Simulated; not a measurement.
Relaxed sheet of TeMoS (a trial structure of the 1T type):

```
CELL_PARAMETERS angstrom
3.27762 0.00000 0.00000
-1.63881 2.83850 0.00000
0.00000 0.00000 32.00000
ATOMIC_POSITIONS crystal
Mo 0.00000 0.00000 0.50568
S 0.33333 0.66667 0.55192
Te 0.66667 0.33333 0.44241
```

Level of theory: DFT PBE+D3(BJ), scalar-relativistic, plane waves, PAW. Plane waves to 420 eV, a k mesh through Γ of 12×12×1 on the computed 3-atom cell and Gaussian smearing (0.02 eV); no spin polarisation. No periodic images along c.

Atoms relax at each strain; stress is positive in compression. Unstrained: gap 0.34 eV, thickness 3.504 Å.

**Question.** How does it respond to biaxial strain of -4, -2, +2, +4, +7 %?

**Answer.**
```json
{"strain (%)": "-4", "ΔE (meV/cell)": "128.3", "σxx (N/m)": "6.24", "σyy (N/m)": "6.24", "gap": "0.32 eV", "thickness (Å)": "3.625"}
{"strain (%)": "-2", "ΔE (meV/cell)": "29.5", "σxx (N/m)": "2.70", "σyy (N/m)": "2.70", "gap": "0.46 eV", "thickness (Å)": "3.566"}
{"strain (%)": "+2", "ΔE (meV/cell)": "24.4", "σxx (N/m)": "-1.97", "σyy (N/m)": "-1.97", "gap": "0.24 eV", "thickness (Å)": "3.439"}
{"strain (%)": "+4", "ΔE (meV/cell)": "89.0", "σxx (N/m)": "-3.34", "σyy (N/m)": "-3.34", "gap": "0.10 eV", "thickness (Å)": "3.369"}
{"strain (%)": "+7", "ΔE (meV/cell)": "234.8", "σxx (N/m)": "-4.34", "σyy (N/m)": "-4.34", "gap": "0.07 eV", "thickness (Å)": "3.245"}
```

Spin-orbit coupling is left out, which matters for the bands of heavy elements. Gaps are read on the k points sampled, so a band crossing between them can be missed.

Wall time of the runs with 3 atoms in the input, where recorded: PBE+D3(BJ) cell relaxation, 12 s; PBE+D3(BJ) relaxation (5 runs), 13 to 18 s each. They ran on 2 threads (processor not recorded). Launch command: `dft run input.yaml --threads 2 --pin off --max-ram 6144MiB --backend cpu --events-out ev --progress --plain --runs-dir out`. The times give a sense of scale, and aren't a controlled comparison. The program was a development build.
